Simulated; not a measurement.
BP, AlP, InP: one prototype (4H polytype), with B, Al, In on the same site. Each was relaxed with r2SCAN, and the gaps are read on those cells (d direct, i indirect). Computed values alone, no measurements; non-magnetic cells, some hypothetical.

Question: Order them by the HSE06 gap, smallest first (an overlap counts as negative).
A. AlP
B. BP
C. InP

Answer: C (1.39 eV), B (2.06 eV), A (2.60 eV).

Question: And by the lattice length a, shortest first.
A. AlP
B. BP
C. InP

Answer: B (3.199 Å), A (3.870 Å), C (4.174 Å).

Question: And by the mean ε∞ (r2SCAN), smallest first.
A. InP
B. BP
C. AlP

Answer: C (7.4), B (8.8), A (9.5).

Spin-orbit coupling is left out.

The meshes of the hybrids are coarse, so their gaps aren't converged to the digits shown.

For a response run the program warns that the ground state's bands aren't all converged, so ε∞ carries an extra error.

Time and hardware: 21 timed runs behind this (inputs of 8 atoms) took 6.5 s to 3 min of wall time each (median 31 s), on 2 threads of AMD EPYC 7R13 (Zen 3), plus one NVIDIA H100 GPU for 9 of the runs. The hosts were shared, so the times are rough. The program was a development build.
